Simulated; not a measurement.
Two states of Sr₄Fe₃AgO₈

```yaml
crystal:
  lattice:
    - [8.06157, 0.02787, -0.06415]
    - [-0.01399, 3.87922, 3.38839]
    - [-0.04186, -4.01265, 3.54164]
  atoms:
    - { symbol: Sr, position: [0.25288, 0.49620, 0.00180] }
    - { symbol: Sr, position: [0.24998, 0.99057, 0.49357] }
    - { symbol: Sr, position: [0.74892, 0.50233, 0.98293] }
    - { symbol: Sr, position: [0.74809, 0.01672, 0.50491] }
    - { symbol: Fe, position: [0.00542, 0.00955, 0.98409] }
    - { symbol: Fe, position: [0.99258, 0.51747, 0.50151] }
    - { symbol: Ag, position: [0.49350, 0.99659, 0.00309] }
    - { symbol: Fe, position: [0.50696, 0.50628, 0.50631] }
    - { symbol: O, position: [0.24505, 0.99347, 0.98787] }
    - { symbol: O, position: [0.25311, 0.49963, 0.50727] }
    - { symbol: O, position: [0.74584, 0.00334, 0.00220] }
    - { symbol: O, position: [0.74620, 0.48476, 0.50515] }
    - { symbol: O, position: [0.99591, 0.75105, 0.25332] }
    - { symbol: O, position: [0.99436, 0.24588, 0.74479] }
    - { symbol: O, position: [0.49983, 0.75403, 0.25383] }
    - { symbol: O, position: [0.49434, 0.25113, 0.75696] }
```

Single point with PBE, with U_eff = 1.6 eV on Fe d (all-electron-ortho-atomic projectors). Cutoff 420 eV, PAW datasets, 3×4×4 (shifted by 0, 0, 0.5 steps) k mesh, gaussian filling (width 0.0947 eV).

State A: Fe5 up, Fe6 up, Fe8 down (collinear spin). State B: Fe5 up, Fe6 down, Fe8 up (collinear spin).

Compare the two self-consistent states.

State B is lower by 20.4 meV an atom at zero smearing.

```
state  free energy (meV/atom)  largest moment in a small sphere (μB)  net moment (μB/cell)  gap on mesh (eV)  pressure (GPa)  largest force (eV/Å)
    A                    20.0                                   3.14                  3.91             metal             7.9                  3.19
    B                     0.0                                   3.14                  3.01              0.22             7.7                  3.32
```

Origin: a cell with a point defect, so it need not be a known compound. Caveats: an odd or shifted mesh can miss the band edges, so this level's true gap may be smaller; atoms or cell far from equilibrium; the gap is not wide against the smearing; gaps of Fe, Co and Ni magnets come out low on these datasets; another magnetic order, which this cell may not hold, can open a gap; the k mesh is coarse if the cell is a metal.

Time and hardware: of two timed runs behind this (inputs of 16 atoms), the shorter needed 93 s of wall time and the longer 95 s, on 2 threads (processor not recorded). The program was a development build.
